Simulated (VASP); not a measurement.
# Fe (Fd-3m) in VASP: a series of runs, part 2 of 2

VASP 6.6.1.

### Step 4. Single point, LDA

This run uses another cell than the first one, of 13.99 Å³/atom, 1.040 times its volume.

Contents of INCAR:

```
SYSTEM = Fe
ALGO = Fast ; EDIFF = 1E-7
ENCUT = 520 ; GGA = CA
ISIF = 2 ; ISMEAR = -1
LASPH = .True. ; LCHARG = .False.
LREAL = .False. ; LWAVE = .False.
NBANDS = 15 ; NELM = 80
PREC = Accurate ; SIGMA = 0.1
```

Contents of KPOINTS:

```
k-points
0
Gamma
  13 13 13
  0 0 0
```

Contents of POSCAR:

```
Fe
1.0
    0.0000000000      2.4093825442      2.4093825442
    2.4093825442      0.0000000000      2.4093825442
    2.4093825442      2.4093825442      0.0000000000
Fe
2
Direct
    0.1250000000      0.1250000000      0.1250000000
    0.8750000000      0.8750000000      0.8750000000
```

Potentials or basis: VASP PAW LDA potentials, release 64 (Fe).

On the command line:

```console
$ cat potpaw_LDA.64/Fe/POTCAR > POTCAR
$ mpirun -np 1 vasp_std > vasp.out
```

OUTCAR:

```text
SYSTEM = Fe
   EDIFF = 1E-7
   ENCUT = 520
   GGA = CA
   ISIF = 2
   ISMEAR = -1
   LASPH = .True.
   LREAL = .False.
   NELM = 80
   PREC = Accurate

 ion  position               nearest neighbor table
   1  0.125  0.125  0.125-   2 2.09   2 2.09   2 2.09   2 2.09
   2  0.875  0.875  0.875-   1 2.09   1 2.09   1 2.09   1 2.09

  LATTYP: Found a face centered cubic cell.
 ALAT       =     4.8187650884

  Lattice vectors:

 A1 = (   0.0000000000,   2.4093825442,   2.4093825442)
 A2 = (   2.4093825442,   0.0000000000,   2.4093825442)
 A3 = (   2.4093825442,   2.4093825442,   0.0000000000)

Analysis of symmetry for initial positions (statically):
=====================================================================
 Subroutine PRICEL returns:
 Original cell was already a primitive cell.

 Routine SETGRP: Setting up the symmetry group for a
 face centered cubic supercell.

 Subroutine GETGRP returns: Found 48 space group operations
 (whereof 12 operations were pure point group operations)
 out of a pool of 48 trial point group operations.

The static configuration has the point symmetry D_3d.
 The point group associated with its full space group is O_h .

Analysis of symmetry for dynamics (positions and initial velocities):
=====================================================================
 Subroutine PRICEL returns:
 Original cell was already a primitive cell.

 Routine SETGRP: Setting up the symmetry group for a
 face centered cubic supercell.

 Subroutine GETGRP returns: Found 48 space group operations
 (whereof 12 operations were pure point group operations)
 out of a pool of 48 trial point group operations.

The dynamic configuration has the point symmetry D_3d.
 The point group associated with its full space group is O_h .

 Subroutine INISYM returns: Found 48 space group operations
 (whereof 12 operations are pure point group operations),
 and found     1 'primitive' translations

----------------------------------------------------------------------------------------

                                     Primitive cell

  volume of cell :      27.9735

  direct lattice vectors                    reciprocal lattice vectors
     0.000000000  2.409382544  2.409382544    -0.207522048  0.207522048  0.207522048
     2.409382544  0.000000000  2.409382544     0.207522048 -0.207522048  0.207522048
     2.409382544  2.409382544  0.000000000     0.207522048  0.207522048 -0.207522048

  length of vectors
     3.407381471  3.407381471  3.407381471     0.359438731  0.359438731  0.359438731

  position of ions in fractional coordinates (direct lattice)
     0.125000000  0.125000000  0.125000000
     0.875000000  0.875000000  0.875000000

  ion indices of the primitive-cell ions
   primitive index   ion index
                 1           1
                 2           2

----------------------------------------------------------------------------------------

 KPOINTS: k-points

Automatic generation of k-mesh.
 Grid dimensions read from file:
 generate k-points for:   13   13   13

 Generating k-lattice:

  Cartesian coordinates                     Fractional coordinates (reciprocal lattice)
    -0.015963234  0.015963234  0.015963234     0.076923077  0.000000000  0.000000000
     0.015963234 -0.015963234  0.015963234     0.000000000  0.076923077  0.000000000
     0.015963234  0.015963234 -0.015963234     0.000000000  0.000000000  0.076923077

  Length of vectors
     0.027649133  0.027649133  0.027649133
[... 41 lines left out ...]
   ions per type =               2
   NGX,Y,Z   is equivalent  to a cutoff of  13.66, 13.66, 13.66 a.u.
   NGXF,Y,Z  is equivalent  to a cutoff of  27.32, 27.32, 27.32 a.u.
 SYSTEM =  Fe
   PREC   = accura    normal or accurate (medium, high low for compatibility)
   ISTART =      0    job   : 0-new  1-cont  2-samecut
   ICHARG =      2    charge: 1-file 2-atom 10-const
   ISPIN  =      1    spin polarized calculation?
   LNONCOLLINEAR =      F non collinear calculations
   LSORBIT =      F    spin-orbit coupling
   LASPH  =      T    aspherical Exc in radial PAW
   ENCUT  =  520.0 eV  38.22 Ry    6.18 a.u.   6.34  6.34  6.34*2*pi/ulx,y,z
   NELM   =     80;   NELMIN=  2; NELMDL= -5     # of ELM steps
   EDIFF  = 0.1E-06   stopping-criterion for ELM
   LREAL  =      F    real-space projection
   EDIFFG = 0.1E-05   stopping-criterion for IOM
   NSW    =      0    number of steps for IOM
   IBRION =     -1    ionic relax: 0-MD 1-quasi-New 2-CG
   NFREE  =      0    steps in history (QN), initial steepest desc. (CG)
   ISIF   =      2    stress and relaxation
   ISYM   =      2    0-nonsym 1-usesym 2-fastsym
   POTIM  = 0.5000    time-step for ionic-motion
   TEBEG  =    0.0;   TEEND  =   0.0 temperature during run
   PSTRESS=    0.0 pullay stress
   NELECT =      16.0000    total number of electrons
   NUPDOWN=      -1.0000    fix difference up-down
   EMIN   =  10.00;   EMAX   =-10.00  energy-range for DOS
   EFERMI =   0.00;   METHOD = LEGACY
   ISMEAR =    -1;   SIGMA  =   0.10  broadening in eV -4-tet -1-fermi 0-gaus
   EFERMI_NEDOS =   21; number of points for ismear=-14 and -15
   IALGO  =     68    algorithm
   IMIX   =      4    mixing-type and parameters
     AMIX     =   0.40;   BMIX     =  1.00
     AMIX_MAG =   1.60;   BMIX_MAG =  1.00
  volume/ion in A,a.u.               =      13.99        94.39
  Fermi-wavevector in a.u.,A,eV,Ry     =   1.358936  2.568017 25.125982  1.846708
  Thomas-Fermi vector in A             =   2.485727
   LORBIT       =      0    0 simple, 1 ext, 2 COOP (PROOUT), +10 PAW based schemes
   GGA     = CA    functional components
   LHFCALC =     F    Hartree Fock is set to
   AEXX    =    0.0000 exact exchange contribution
   IVDW    =     0    specifies the selected vdW correction
   LEPSILON=     F    determine dielectric tensor
   LRPA    =     F    only Hartree local field effects (RPA)
 non-spin polarized calculation
 RMM-DIIS sequential band-by-band and
  energy-cutoff  :      520.00
  volume of cell :       27.97
 maximum number of plane-waves:       769
 NGX is ok and might be reduce to    28
   NGX = 13   NGY = 13   NGZ = 13

 number of electron      16.0000008 magnetization

 Free energy of the ion-electron system (eV)
  ---------------------------------------------------
  ext. energy  EPLUGINS =         0.00000000
  ---------------------------------------------------
  free energy    TOTEN  =       -16.28131198 eV

  energy without entropy =      -16.20143193  energy(sigma->0) =      -16.24137195

 E-fermi :   3.6776     XC(G=0): -11.9774

 val. band max:        3.6653193248   @ k =   0.3846   0.0000   0.0000
 cond. band min:       3.6780301102   @ k =   0.2308   0.2308   0.0000
 fundamental gap:      0.0127107854
 Fermi energy:         3.6776088594

 k-point     1 :       0.0000    0.0000    0.0000
  band No.  band energies     occupation
      1      -3.0984      2.00000
      2       0.7868      2.00000
      3       0.7868      2.00000
      4       1.1408      2.00000
      5       1.1408      2.00000
      6       1.1409      2.00000
      7       3.2482      1.97306
      8       3.2482      1.97306
      9       3.2482      1.97306
     10       4.9761      0.00000
     11       4.9761      0.00000
     12      18.3339      0.00000
     13      18.3343      0.00000
     14      18.3452      0.00000
[... 401 lines left out ...]
      2       0.2620      2.00000
      3       1.0570      2.00000
      4       1.1621      2.00000
      5       1.3270      2.00000
      6       1.7894      2.00000
      7       2.4419      1.99999
      8       3.7821      0.52045
      9       3.8125      0.41218
     10       4.6191      0.00016
     11       5.0131      0.00000
     12       7.1095      0.00000
     13      12.7254      0.00000
     14      12.8228      0.00000
     15      15.8914      0.00000

 [... further k-points ...]

------------------------ aborting loop because EDIFF is reached ----------------------------------------

  FORCE on cell =-STRESS in cart. coord.  units (eV):
  Direction    XX          YY          ZZ          XY          YZ          ZX
  --------------------------------------------------------------------------------------
  -------------------------------------------------------------------------------------
  Total       -1.4762731     -1.4762731     -1.4762731      0.0000000      0.0000000      0.0000000
  in kB      -84.5531941    -84.5531941    -84.5531941      0.0000000      0.0000000      0.0000000
  external PRESSURE =     -84.5531941 kB  Pullay stress =       0.0000000 kB

 VOLUME and BASIS-vectors are now :
 -----------------------------------------------------------------------------
  energy-cutoff  :      520.00
  volume of cell :       27.97
      direct lattice vectors                 reciprocal lattice vectors
     0.000000000  2.409382544  2.409382544    -0.207522048  0.207522048  0.207522048
     2.409382544  0.000000000  2.409382544     0.207522048 -0.207522048  0.207522048
     2.409382544  2.409382544  0.000000000     0.207522048  0.207522048 -0.207522048

 POSITION                                       TOTAL-FORCE (eV/Angst)
 -----------------------------------------------------------------------------------
      0.60235      0.60235      0.60235        -0.000000     -0.000000     -0.000000
      4.21642      4.21642      4.21642         0.000000      0.000000      0.000000
 -----------------------------------------------------------------------------------
    total drift:                                0.000000     -0.000000     -0.000000

  FREE ENERGIE OF THE ION-ELECTRON SYSTEM (eV)
  ---------------------------------------------------
  free  energy   TOTEN  =       -16.2813119756 eV

  energy  without entropy=      -16.2014319305  energy(sigma->0) =      -16.24137195
```

stdout:

```text
POSCAR found type information on POSCAR Fe
 POSCAR found :  1 types and       2 ions
 scaLAPACK will be used
 LDA part: xc-table for (Slater(with rela. corr.)+CA(PZ))
 , standard interpolation
 POSCAR, INCAR and KPOINTS ok, starting setup
 FFT: planning ... GRIDC
 FFT: planning ... GRID_SOFT
 FFT: planning ... GRID
 WAVECAR not read
 entering main loop
```

Run time: 77 s. Hardware: 1 thread of Intel Xeon Platinum 8259CL at 2.50GHz (Skylake/Cascade Lake), shared host; peak memory 0.15 GiB.

Results:

```yaml
Free_energy: -16.2813 eV
Pressure: -8.5 GPa
Band_gap_on_the_k_mesh: none (metal or under the smearing width)
```

Levels at points of the mesh, in eV from the Fermi level:
| k point | band 6 | band 7 | band 8 | band 9 | band 10 | band 11 |
| --- | --- | --- | --- | --- | --- | --- |
| (0.00, 0.00, 0.00) | -2.54 | -0.43 | -0.43 | -0.43 | 1.30 | 1.30 |

Caveat: the run has no spin polarisation. Spin polarisation is off, so any magnetic state and its effect on volume and gap are missing.

### Step 5. Overview

| spin | cell | k mesh | gap on the mesh (eV) | pressure (GPa) |
| --- | --- | --- | --- | --- |
| off | Fd-3m, 13.45 Å³/atom | 19 × 19 × 19 | none | -2.1 |
| non-collinear, zero start, SOC | Fd-3m, 13.45 Å³/atom | 11 × 11 × 11 | - | -2.1 |
| off | Fd-3m, 13.99 Å³/atom | 13 × 13 × 13 | none | -8.5 |

Alike in all rows: task single point; level LDA; potentials or basis VASP PAW LDA potentials, release 64 (Fe); cutoff (eV) 520; smearing fermi-dirac 0.1 eV.

Absolute energies hang on the potentials; compare differences alone.
